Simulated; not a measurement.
All numbers below come from an electronic-structure code, DFT PBE, scalar-relativistic, plane waves, PAW. Settings: cutoff 420 eV, Γ-centred meshes spaced at most about 0.3 Å⁻¹, and about 0.25 Å⁻¹ or finer for metals (2π included), Gaussian smearing. No spin polarisation.

These are static total energies at zero pressure.

Two forms of MgZn3Te4 were relaxed alike.

A.

Space group P4/mmm (No. 123). a = 4.118 Å, b = 4.118 Å, c = 11.688 Å, α = 90.00°, β = 90.00°, γ = 90.00°
| atom | site | symmetry | x | y | z |
| --- | --- | --- | --- | --- | --- |
| Mg | 1c | 4/mmm | 0.5000 | 0.5000 | 0.0000 |
| Zn | 2g | 4mm | 0.0000 | 0.0000 | 0.7464 |
| Zn | 1d | 4/mmm | 0.5000 | 0.5000 | 0.5000 |
| Te | 1a | 4/mmm | 0.0000 | 0.0000 | 0.0000 |
| Te | 2h | 4mm | 0.5000 | 0.5000 | 0.2560 |
| Te | 1b | 4/mmm | 0.0000 | 0.0000 | 0.5000 |

B.

Space group P-4m2 (No. 115). a = 4.423 Å, b = 4.423 Å, c = 12.564 Å, α = 90.00°, β = 90.00°, γ = 90.00°
```tsv
atom	site	symmetry	x	y	z
Mg	1b	-4m2	0.5000	0.5000	0.0000
Zn	2e	2mm.	0.0000	0.0000	0.7424
Zn	1c	-4m2	0.5000	0.5000	0.5000
Te	2g	2mm.	0.5000	0.0000	0.3789
Te	2g	2mm.	0.0000	0.5000	0.1362
```

Problem. Which form is favoured at zero pressure, and by what margin per atom?

Solution. B is lower, by 247 meV/atom. A has Mg and Zn ordered on rock salt sites, space group P4/mmm (No. 123), 24.8 Å³/atom and no gap on its mesh; B has Mg and Zn ordered on zinc blende sites, space group P-4m2 (No. 115), 30.7 Å³/atom and a gap of 1.28 eV. Counting Te atoms around Mg and Zn (those within 1.25 times the shortest such distance or 1.15 times the sum of covalent radii, 1.27 where that leaves under three), A has Mg 6, Zn 6 and B has Mg 4, Zn 4. The lower one is the more open, so pressure narrows the difference. Both come from invented guesses. Shaken at random and relaxed again, B came back. Checks on B: phonons real on a 2×2×1 q mesh, imaginary between its points (to 13i cm⁻¹, which can come from the interpolation).

Spin–orbit coupling, which can matter for Te, is left out. Kohn–Sham gaps at this level usually fall short of measured ones. The missing spin–orbit coupling can work the other way here. Cells without such a test can be saddle points.
